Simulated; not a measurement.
MnSe: cell moment and energy less free atoms against volume per atom

Results calculated with an electronic-structure code, not measured. Periodic Kohn-Sham DFT of a crystal at fixed atoms; pressure and stress are positive in compression; the energy is the free energy less that of spherical unpolarised free atoms; site moments are those in the method's own spheres, positive along +z.

Cell of the first row (space group Fm-3m, No. 225):
```
CELL_PARAMETERS angstrom
0.00000 2.63520 2.63520
2.63520 0.00000 2.63520
2.63520 2.63520 0.00000
ATOMIC_POSITIONS crystal
Mn 0.00000 0.00000 0.00000
Se 0.50000 0.50000 0.50000
```

Settings of every row: method all-electron LAPW; functional PBE; relativity scalar; k mesh 15x15x15; filling fermi-dirac; smearing width 0.05 eV; basis error target 0.25 meV/atom; nucleus gaussian.

Atom:
```csv
element,start moment (bohr magneton)
Mn,4
Se,0
```

Limits: the cell comes from a prototype or a list of computed structures and needn't be the stable phase; with one magnetic atom in the cell only parallel moments are possible.

```csv
row,volume per atom (Å³),cell moment (bohr magneton),energy less free atoms (eV/atom),pressure (GPa)
1,18.3,4.451,-6.7572,3.812
2,19.069,4.55,-6.7688,1.133
3,19.458,?,?,?
4,19.847,4.657,-6.769,-0.916
5,20.625,4.764,-6.7606,-2.52
```

Question: what cell moment and energy less free atoms should row 3 give?

Worked fit of cell moment. Take t = volume per atom − 19, in Å³. The shown rows have t = -0.7, 0.069, 0.847, 1.625. Their means are 0.46025 and 4.6055 bohr magneton; the sums about the means are S_tt = 3.005 and S_ty = 0.4055, whose ratio is the slope. Least squares give cell moment = 4.5434 + 0.13492 × t bohr magneton. The rows lie off it by 0.002, -0.003, -0.001, 0.001. The withheld row has t = 0.458, so the fit gives 4.5434 + 0.13492 × (0.458) = 4.605 bohr magneton.

The calculation gave 4.602 bohr magneton. The fit lies 0.003 bohr magneton (0.96 % of the column's range) above it; its largest miss of a shown row is 0.003 bohr magneton.

Worked fit of energy less free atoms. Take u = (V_r/V)^(2/3) − 1 with V_r = 19.458 Å³ an atom, which is twice the finite (Eulerian) strain; such expansions in the strain, on which the Birch-Murnaghan equation of state is built, carry the rest volume and the bulk modulus. The shown rows have u = 0.04175, 0.01355, -0.01311, -0.03809. Least squares give energy less free atoms = −6.77016 + 0.0156 × u + 7.035 × u² eV/atom; a straight line predicts inner rows, each left out in turn, worse (root mean square 0.0071 against 0.00033 eV/atom). The rows lie off it by 0.0000, -0.0001, 0.0002, -0.0001. The withheld row has u = 0, so the fit gives −6.77016 + 0.0156 × (0) + 7.035 × (0)² = -6.7702 eV/atom.

The calculation gave -6.7701 eV/atom. The fit lies 0.0001 eV/atom (0.78 % of the column's range) below it, one unit of the last digit.

The other values of row 3: pressure 0.023 GPa.

Time and hardware: 5 timed runs behind this (inputs of 2 atoms) took 37 to 47 s of wall time each (median 40 s), on one thread (processor not recorded). The program was a development build.
